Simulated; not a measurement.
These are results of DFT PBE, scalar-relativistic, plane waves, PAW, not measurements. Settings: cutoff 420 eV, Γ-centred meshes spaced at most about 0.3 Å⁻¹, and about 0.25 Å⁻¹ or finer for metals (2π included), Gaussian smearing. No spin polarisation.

Each guess is relaxed in cell and atoms at zero pressure, on a coarse mesh first where it starts far from rest and then on a converged one. The steps can't lower the symmetry of the start, but it can rise. Energies are static (0 K, no zero-point motion).

Two unrelaxed guesses for Li3Ga2Sb3:

A.

```cif
data_structure
_symmetry_space_group_name_H-M 'P4mm'
_symmetry_Int_Tables_number 99
_cell_length_a 4.5823
_cell_length_b 4.5823
_cell_length_c 8.2214
_cell_angle_alpha 90.000
_cell_angle_beta 90.000
_cell_angle_gamma 90.000
_cell_volume 172.63
loop_
_atom_site_label
_atom_site_type_symbol
_atom_site_symmetry_multiplicity
_atom_site_Wyckoff_symbol
_atom_site_fract_x
_atom_site_fract_y
_atom_site_fract_z
_atom_site_occupancy
Li1 Li 2 c 0.00000 0.50000 0.63949 1
Li2 Li 1 a 0.00000 0.00000 0.19165 1
Ga1 Ga 2 c 0.00000 0.50000 0.22813 1
Sb1 Sb 1 a 0.00000 0.00000 0.56133 1
Sb2 Sb 2 c 0.00000 0.50000 0.96048 1
```

B.

```cif
data_structure
_symmetry_space_group_name_H-M 'Pm-3m'
_symmetry_Int_Tables_number 221
_cell_length_a 5.5644
_cell_length_b 5.5644
_cell_length_c 5.5644
_cell_angle_alpha 90.000
_cell_angle_beta 90.000
_cell_angle_gamma 90.000
_cell_volume 172.29
loop_
_atom_site_label
_atom_site_type_symbol
_atom_site_symmetry_multiplicity
_atom_site_Wyckoff_symbol
_atom_site_fract_x
_atom_site_fract_y
_atom_site_fract_z
_atom_site_occupancy
Li1 Li 3 c 0.00000 0.50000 0.50000 1
Ga1 Ga 1 a 0.00000 0.00000 0.00000 1
Ga2 Ga 1 b 0.50000 0.50000 0.50000 1
Sb1 Sb 3 d 0.50000 0.00000 0.00000 1
```

**Question.** Which guess leads to the lower structure, and by how much?

**Answer.** A ends lower, by 26 meV/atom. A: P4mm at 21.6 Å³/atom → P4mm at 26.5 Å³/atom; B: Pm-3m at 21.5 Å³/atom → Pm-3m at 22.8 Å³/atom. Counting Sb atoms around Ga and Li (those within 1.25 times the shortest such distance or 1.15 times the sum of covalent radii, 1.27 where that leaves under three; the shortest distance is added where it exceeds 1.18 times the sum of covalent radii; a slash parts the counts of unlike sites), the end of A has Li 3/5, Ga 3 and the end of B has Li 4, Ga 6/12 from 4.0 Å. End of A. Conventional cell: a = 5.115 Å, c = 8.116 Å. Around Li on a site of symmetry 2mm lie 1 Ga at 2.68 Å, 1 Sb at 2.73 Å and 2 Sb at 2.95 Å; Ga is surrounded by 1 Li at 2.68 Å, 3 Sb at 2.71–2.83 Å and 2 Li at 3.01 Å; Sb on a site of symmetry 4mm has 5 Li at 2.79–2.95 Å and 4 Ga at 2.83 Å; 2 more sites not described. End of B. Conventional cell: a = 5.671 Å. Li has 2 Ga at 2.84 Å and 4 Sb at 2.84 Å; Ga on its first site is surrounded by 6 Sb at 2.84 Å; Sb has 2 Ga at 2.84 Å and 4 Li at 2.84 Å; 1 more site not described.

Ends held by symmetry can be saddle points. The k mesh leaves some 4 meV/atom of noise in the energy of each metallic cell. Spin–orbit coupling, which can matter for Sb, is left out.
